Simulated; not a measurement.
MgCl₂ built on the fluorite prototype, relaxed with r2SCAN, was run in a PAW code under altered settings. All numbers are computed, without spin polarisation but where a row says otherwise.

```yaml
crystal:
  lattice:
    - [0.00000, 3.16640, 3.16640]
    - [3.16640, 0.00000, 3.16640]
    - [3.16640, 3.16640, 0.00000]
  atoms:
    - { symbol: Mg, position: [0.00000, 0.00000, 0.00000] }
    - { symbol: Cl, position: [0.25000, 0.25000, 0.25000] }
    - { symbol: Cl, position: [0.75000, 0.75000, 0.75000] }
```

The base run's other keys:
```yaml
kpoints:
  mp_grid: { grid: [6, 6, 6] }
hamiltonian:
  xc: pbesol
scf:
  occupations: { method: fixed }
  n_extra_bands: 4
```

It takes 6 iterations with 1243 plane waves at 420 eV and 16 k points, and leaves a mean stress of -1.07 GPa. The gap over this mesh is 3.191 eV. It ran on 4 threads of Arm Neoverse N1, on a shared host.

Outcomes, with energy and stress as changes against the base:
```csv
setting,outcome,ΔF (meV/atom),Δ mean stress (GPa),gap on the mesh (eV),iterations,wall time
scf.mixing.preconditioner: none,converged,0.0,0.00,3.191,6,0.75 s
scf.occupations: fermi_dirac 0.5,converged,-5.4,+0.11,3.201,6,0.85 s
scf.occupations: methfessel_paxton 0.5,converged,0.0,0.00,3.191,5,0.7 s
scf.occupations: fermi_dirac 0.001,converged,0.0,0.00,3.191,6,0.76 s
basis.ecutwfc: 350,"converged, warned",+1.1,+0.01,3.191,6,0.63 s
scf.n_extra_bands: 1,converged,0.0,0.00,3.191,6,0.66 s
hamiltonian.xc: r2scan (cutoff then 500 eV),converged,–,+1.07,4.161,6,1.9 s
"kpoints.mp_grid.grid: [2, 2, 2]",converged,+22,+0.11,3.172,7,0.48 s
scf.occupations: methfessel_paxton 0.2,converged,0.0,0.00,3.191,5,0.7 s
basis.ecutwfc: 500,converged,-0.1,0.00,3.191,6,0.9 s
basis.ecutrho_ratio: 12,converged,0.0,0.00,3.191,6,1 s
"kpoints.mp_grid.grid: [8, 8, 1]","converged, warned",+114,+0.49,3.185,6,0.84 s
basis.ecutwfc: 300,"converged, warned",+13.9,+0.04,3.195,6,0.6 s
scf.convergence.dr2_threshold: 0.0,refused,–,–,–,–,0.03 s
```
A dash marks a value that wasn't obtained or can't be compared. Stress is positive in compression. Its mean hides that meshes of lower symmetry stress the axes unequally. The base took 0.72 s.

- basis.ecutwfc: 350. 941 plane waves in place of 1243. The free energy moves by +1.1 meV an atom, the mean stress by +0.01 GPa and the gap on the mesh by +0.001 eV (to 3.191). The basis is too small: these are errors of the cutoff. Warned: cutoff below recommended.
- hamiltonian.xc: r2scan. The cutoff follows the functional, from 420 to 500 eV. The mean stress moves by +1.07 GPa and the gap on the mesh by +0.970 eV (to 4.161). It's another functional on the same cell, so totals aren't comparable.
- kpoints.mp_grid.grid: [2, 2, 2]. The free energy moves by +22 meV an atom, the mean stress by +0.11 GPa and the gap on the mesh by -0.018 eV (to 3.172). The mesh is too coarse.
- kpoints.mp_grid.grid: [8, 8, 1]. The free energy moves by +114 meV an atom, the mean stress by +0.49 GPa (single components by up to 9.2) and the gap on the mesh by -0.005 eV (to 3.185). The mesh breaks the crystal's symmetry, so the stress, and any force that symmetry no longer fixes, lose it too. The mesh is too coarse. Warned: symmetry narrowed by mesh.
- basis.ecutwfc: 300. 725 plane waves in place of 1243. The free energy moves by +13.9 meV an atom, the mean stress by +0.04 GPa and the gap on the mesh by +0.005 eV (to 3.195). The basis is too small: these are errors of the cutoff. Warned: cutoff below recommended.
- scf.convergence.dr2_threshold: 0.0. The input is refused before any iteration. Error: invalid value for `scf.convergence.dr2_threshold`: must be finite and > 0; got 0 eV

Within 1 meV an atom, 0.1 GPa and 0.005 eV of the base stay: scf.mixing.preconditioner: none; scf.occupations: methfessel_paxton 0.5; scf.occupations: fermi_dirac 0.001; scf.n_extra_bands: 1; scf.occupations: methfessel_paxton 0.2; basis.ecutwfc: 500; basis.ecutrho_ratio: 12.
